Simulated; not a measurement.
# RbAcSe2 in the NaFeO2-type structure

Computed with an electronic-structure code (plane waves, PAW, 600 eV cutoff): r²SCAN, scalar-relativistic, no spin polarisation, 6×6×6 k-mesh, Gaussian smearing of 0.05 eV; PAW files: the program's generated set soft_2.

```cif
data_structure
_symmetry_space_group_name_H-M 'R-3m:H'
_symmetry_Int_Tables_number 166
_cell_length_a 4.6074
_cell_length_b 4.6074
_cell_length_c 23.9791
_cell_angle_alpha 90.000
_cell_angle_beta 90.000
_cell_angle_gamma 120.000
_cell_volume 440.84
loop_
_atom_site_label
_atom_site_type_symbol
_atom_site_symmetry_multiplicity
_atom_site_Wyckoff_symbol
_atom_site_fract_x
_atom_site_fract_y
_atom_site_fract_z
_atom_site_occupancy
Rb1 Rb 3 b 0.66667 0.33333 0.83333 1
Ac1 Ac 3 a 0.00000 0.00000 0.00000 1
Se1 Se 6 c 0.33333 0.66667 0.93041 1
```

The cell came from substitution into a structure type; whether the compound takes it is for experiment to say.

The cell above was scaled in volume, and shape and atoms were relaxed at each volume within its symmetry. Energies are counted from the cell above.

Cell and atoms are those of this level's equilibrium.

```
V (Å³/atom)  ΔE (meV/atom)  P (GPa)  gap on the mesh (eV)
      35.27              ?        ?                     ?
      36.00            1.1      0.6                  2.88
      36.74            0.0     -0.1                  2.91
      37.47            1.7     -0.7                  2.93
      38.21            5.9     -1.2                  2.96
      39.31           16.3     -1.8                  2.99
```

Problem. Fill in the withheld row.

Solution. ΔE (meV/atom): 5.5, P (GPa): 1.3, gap on the mesh (eV): 2.85.

Problem. What do the points give for the equilibrium volume, the bulk modulus and its pressure derivative (third-order Birch–Murnaghan)?

Solution. V0 = 36.65 Å³/atom, B0 = 31 GPa, B0′ = 4.8.

B0·V0 = 31.1 GPa × 36.65 Å³ = 7.10 eV/atom sets the scale: near the minimum ΔE ≈ ½ B0 V0 x², with x = V/V0 − 1, and a pressure of 0.3 GPa squeezes the volume by about 1 %. At the ends of the curve: x = −3.8 % predicts 5.1 meV/atom and the run gives 5.5; x = +7.2 % predicts 18.6 meV/atom and the run gives 16.3. The lopsidedness is anharmonic: atoms resist being pushed together more than being pulled apart.

Semilocal functionals underestimate band gaps, commonly by a third or more. Scalar-relativistic only: spin–orbit splittings of the heavy atoms' levels are missing.

Wall time of the runs with 4 atoms in the input, where recorded: r2SCAN single point, 66 s; r2SCAN fixed-volume relaxation (5 runs), 72 to 83 s each. They ran on 4 threads (processor not recorded). The times give a sense of scale, and aren't a controlled comparison. The program was a development build.
